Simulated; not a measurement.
LuAsBr₆ in 7 trial structures

LuAsBr₆ was placed in 7 structures, borrowed from other compounds or built from prototypes, and relaxed with PBEsol and then r2SCAN+rVV10, symmetry kept. Energies are static, from a final single point; gaps are the least over its mesh and special points. Simulated, non-magnetic, generated structures, which need not be known phases.

```json
{"start": "LiVF6 type (No. 225)", "ends in": "Fm-3m", "volume (Å³/atom)": "38.09", "energy, r2SCAN+rVV10 (meV/atom)": "183", "gap, r2SCAN+rVV10 (eV)": "2.02", "shaken (PBEsol)": "falls 127 meV"}
{"start": "MoWO6 type (No. 8)", "ends in": "Cm", "volume (Å³/atom)": "40.83", "energy, r2SCAN+rVV10 (meV/atom)": "81", "gap, r2SCAN+rVV10 (eV)": "2.19", "shaken (PBEsol)": "returns (8 atoms)"}
{"start": "KCrF6 type (No. 148)", "ends in": "R-3", "volume (Å³/atom)": "33.29", "energy, r2SCAN+rVV10 (meV/atom)": "0", "gap, r2SCAN+rVV10 (eV)": "3.20", "shaken (PBEsol)": "returns (8 atoms)"}
{"start": "MgTiF6 type (No. 148)", "ends in": "R-3", "volume (Å³/atom)": "29.08", "energy, r2SCAN+rVV10 (meV/atom)": "5", "gap, r2SCAN+rVV10 (eV)": "2.61", "shaken (PBEsol)": "returns (8 atoms)"}
{"start": "TiAlNi6 type (No. 123)", "ends in": "P4/mmm", "volume (Å³/atom)": "25.52", "energy, r2SCAN+rVV10 (meV/atom)": "905", "gap, r2SCAN+rVV10 (eV)": "metal", "shaken (PBEsol)": "falls 823 meV"}
{"start": "LaAlH6 type (No. 166)", "ends in": "R-3m", "volume (Å³/atom)": "41.31", "energy, r2SCAN+rVV10 (meV/atom)": "37", "gap, r2SCAN+rVV10 (eV)": "2.80", "shaken (PBEsol)": "returns (8 atoms)"}
{"start": "MgZrF6 type (No. 225)", "ends in": "Fm-3m", "volume (Å³/atom)": "38.09", "energy, r2SCAN+rVV10 (meV/atom)": "183", "gap, r2SCAN+rVV10 (eV)": "2.02", "shaken (PBEsol)": "falls 127 meV"}
```
Energies count from the lowest cell; the last column tells what a randomly displaced small cell does when relaxed without symmetry, which tests only the distortions that fit it.

The two lowest cells, from KCrF6 type (No. 148) and MgTiF6 type (No. 148), differ by 5 meV an atom, too little for a functional to decide. With PBEsol some shaken cells land within 15 meV an atom of the lowest symmetric one. Other structures, not tried here, could lie lower.

The start from MgZrF6 type (No. 225) relaxes into the same structure as LiVF6 type (No. 225). The cells shaken are PBEsol's, whose volumes can differ from those tabled by ten per cent. The falls are PBEsol's, in meV an atom on the shaken cell's own mesh; a cell that falls isn't a minimum, and its place in the table may change once it distorts.

The cells in order of energy (the first three):
- KCrF6 type (No. 148): R-3, 33.29 Å³ an atom. Lu has 6 Br at 2.74 Å; As has 6 Br at 2.67 Å; Br has 1 As at 2.67 Å and 1 Lu at 2.74 Å.
- MgTiF6 type (No. 148): R-3, 29.08 Å³ an atom. Lu is surrounded by 6 Br at 2.74 Å; As is surrounded by 6 Br at 2.66 Å; Br is surrounded by 1 As at 2.66 Å and 1 Lu at 2.74 Å.
- LaAlH6 type (No. 166): R-3m, 41.31 Å³ an atom. Lu has 6 Br at 2.75 Å; As has 6 Br at 2.67 Å; Br has 1 As at 2.67 Å and 1 Lu at 2.75 Å.

The lowest symmetric cell:
```
Lu As Br
1.0
     5.82438    3.36271    2.26656
    -5.82438    3.36271    2.26656
     0.00000   -6.72542    2.26656
Lu As Br
1 1 6
Direct
  0.00000 0.00000 0.00000
  0.50000 0.50000 0.50000
  0.44077 0.25517 0.07915
  0.25517 0.07915 0.44077
  0.92085 0.55923 0.74483
  0.74483 0.92085 0.55923
  0.55923 0.74483 0.92085
  0.07915 0.44077 0.25517
```

The runs are scalar-relativistic, without spin-orbit coupling.

For some runs the program warns that the potential is rough where the density is thin, which bears on the empty states there.

Wall time of the runs with 8 atoms in the input: r2SCAN+rVV10 single point (7 runs), 19 to 63 s each; PBEsol relaxation (14 runs), 12 s to 6.9 min each; r2SCAN+rVV10 relaxation (7 runs), 35 s to 5.9 min each. They ran on 4 threads of Arm Neoverse V1 or Arm Neoverse V2. Launch command: `dft run input.yaml --threads 4 --pin off --max-ram 4608MiB --backend cpu --events-out ev --progress --plain --runs-dir out`. The times give a sense of scale, and aren't a controlled comparison. The hosts were shared with other jobs. The program was a development build.
